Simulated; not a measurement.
# LuN: the band gap up the ladder of functionals

One table from this session's results is given with a row withheld; the runs are named, their logs left out.

The runs shown are made with an electronic-structure code. PAW datasets, plane waves. Spin-unpolarised throughout; all numbers are computed.

## The cell

The cell was relaxed beforehand with r2SCAN.

Space group Fm-3m (No. 225), cubic; conventional cell a = 4.738 Å, 13.29 Å³ an atom. Near Lu stand 6 N at 2.37 Å; near N stand 6 Lu at 2.37 Å.

Structure file:

Space group Fm-3m (No. 225). a = 4.738 Å, b = 4.738 Å, c = 4.738 Å, α = 90.00°, β = 90.00°, γ = 90.00°
| atom | site | symmetry | x | y | z |
| --- | --- | --- | --- | --- | --- |
| Lu | 4a | m-3m | 0.0000 | 0.0000 | 0.0000 |
| N | 4b | m-3m | 0.5000 | 0.0000 | 0.0000 |

Set-up of the first run:

Input file input.yaml:

```yaml
crystal:
  lattice:
    - [0.0, 2.368906398, 2.368906398]
    - [2.368906398, 0.0, 2.368906398]
    - [2.368906398, 2.368906398, 0.0]
  atoms:
    - { symbol: Lu, position: [0.0, 0.0, 0.0] }
    - { symbol: "N", position: [0.5, 0.5, 0.5] }
kpoints:
  mp_grid: { grid: [10, 10, 10] }
  band_path:
    path:
      - [[0.0, 0.0, 0.0], [0.5, 0.0, 0.5], [0.625, 0.25, 0.625]]
      - [[0.375, 0.375, 0.75], [0.0, 0.0, 0.0], [0.5, 0.5, 0.5], [0.5, 0.25, 0.75], [0.5, 0.0, 0.5]]
    npoints: 10
hamiltonian:
  xc: pbe
scf:
  occupations: { method: fermi_dirac, width: 0.02 }
  n_extra_bands: 4
output:
  forces: true
  stress: true
  eigenvalues: true
```

The run is started by

```
$ dft run input.yaml --threads 2 --pin off --max-ram 2211MiB --backend cpu --events-out ev --progress --plain --runs-dir out
```

Steps of the session up to this table: PBE band path; r2SCAN at the same geometry; HSE06 at the same geometry; PBE+SOC at the same geometry; Single point with PBE0; LDA at the same geometry; Single point with HSE06+SOC.

One of the session's tables, all rows but one given; the rest of the session is left out.

| level | gap (eV) |
| --- | --- |
| PBE | -0.15 |
| r2SCAN | 0.20 |
| HSE06 | ? |
| PBE+SOC | -0.19 |
| LDA | -0.27 |
| HSE06+SOC | 0.79 |

Q: Estimate the row for HSE06 from the others.

**Answer.** gap (eV): 0.85. In the column «gap (eV)» it is the highest.

Meshes: PBE 10×10×10, r2SCAN 10×10×10, HSE06 6×6×6, PBE+SOC 10×10×10, LDA 10×10×10, HSE06+SOC 6×6×6

PBE finds no gap, while r2SCAN, HSE06+SOC, HSE06 open one of up to 0.85 eV: the level of theory decides whether this is called a metal.

To keep in mind: Warnings in the runs' records: stress scf threshold loose, stress exchange threshold loose, metallic semilocal start.

Time and hardware: 7 timed runs behind this (inputs of 2 atoms) took 2 s to 6.1 min of wall time each (median 11 s), on 2 threads of Arm Neoverse N1. Of these: LDA single point, 2 s; PBE band structure, 2.5 s; r2SCAN single point, 4.4 s; PBE0 single point, 71 s; HSE06 single point, 73 s. This isn't a like-for-like benchmark. The hosts were shared with other jobs. The program was a development build.
